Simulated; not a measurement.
Theory: DFT PBE, scalar-relativistic, plane waves, PAW, and for the lanthanide a 4f-in-core norm-conserving potential. Settings: cutoff 690 eV, Γ-centred meshes spaced at most about 0.3 Å⁻¹, and about 0.25 Å⁻¹ or finer for metals (2π included), Gaussian smearing. No spin polarisation.

Each guess is relaxed in cell and atoms at zero pressure, on a coarse mesh first where it starts far from rest and then on a converged one. The steps can't lower the symmetry of the start, but it can rise. Energies are static (0 K, no zero-point motion).

Two unrelaxed guesses for HoHgF4:

Guess 1.

```
Ho Hg F
1.0
     3.74115    0.00000    0.00000
     0.00000    3.74115    0.00000
     0.00000    0.00000    6.26873
Ho Hg F
1 1 4
Direct
  0.00000 0.00000 0.00000
  0.50000 0.50000 0.50000
  0.00000 0.00000 0.59933
  0.50000 0.50000 0.09935
  0.50000 0.50000 0.90065
  0.00000 0.00000 0.40067
```

Guess 2.

```
Ho Hg F
1.0
     0.00000    3.62871    3.62871
     3.62871    0.00000    3.62871
     3.62871    3.62871    0.00000
Ho Hg F
1 1 4
Direct
  0.25000 0.25000 0.25000
  0.50000 0.50000 0.50000
  0.87519 0.87519 0.37442
  0.37442 0.87519 0.87519
  0.87519 0.37442 0.87519
  0.87519 0.87519 0.87519
```

Question: Which guess leads to the lower structure, and by how much?

Answer: Guess 1 ends lower, by 0.87 eV/atom. Guess 1: P4/mmm at 14.6 Å³/atom → P4/mmm at 13.9 Å³/atom; Guess 2: F-43m at 15.9 Å³/atom → F-43m at 13.4 Å³/atom. Counting F atoms around Hg and Ho (those within 1.25 times the shortest such distance or 1.15 times the sum of covalent radii, 1.27 where that leaves under three; a plus sign parts nearer from farther groups; the shortest distance is added where it exceeds 1.18 times the sum of covalent radii), the end of guess 1 has Ho 2+8, Hg 10 from 2.7 Å and the end of guess 2 has Ho 12, Hg 12 from 2.8 Å. End of guess 1. Conventional cell: a = 3.314 Å, c = 7.568 Å. Around Ho lie 2 F at 2.15 Å and 8 F at 2.57 Å; Hg is surrounded by 10 F at 2.72–2.86 Å and 4 Hg at 3.31 Å; around F on its first site lie 1 Ho at 2.15 Å, 4 F at 2.58 Å and 4 Hg at 2.86 Å; 1 more site not described. End of guess 2. Conventional cell: a = 6.845 Å. Ho is surrounded by 12 F at 2.84 Å and 4 Hg at 2.96 Å; around Hg lie 12 F at 2.84 Å and 4 Ho at 2.96 Å; F is surrounded by 6 F at 2.40–2.44 Å, 3 Ho at 2.84 Å and 3 Hg at 2.84 Å.

Ends held by symmetry can be saddle points. Neither end is the lowest form computed: that has Ho and Hg ordered on rutile sites, space group Cmmm (No. 65) and lies 0.46 eV/atom below the better end. Spin–orbit coupling, which can matter for Hg, is left out. In P4/mmm, F-43m an odd number of valence electrons (the lanthanide is held trivalent, its 4f shell in the core) allows no gap without spin; another valence of the lanthanide, a larger cell or a magnetic state could open one. A magnetic state wasn't ruled out in cells without spin, among them P4/mmm, F-43m. Some candidate types were left out of the draw beforehand, so a known form may be missing.

The lanthanide is trivalent by construction, without f bands, f moments or other valences.
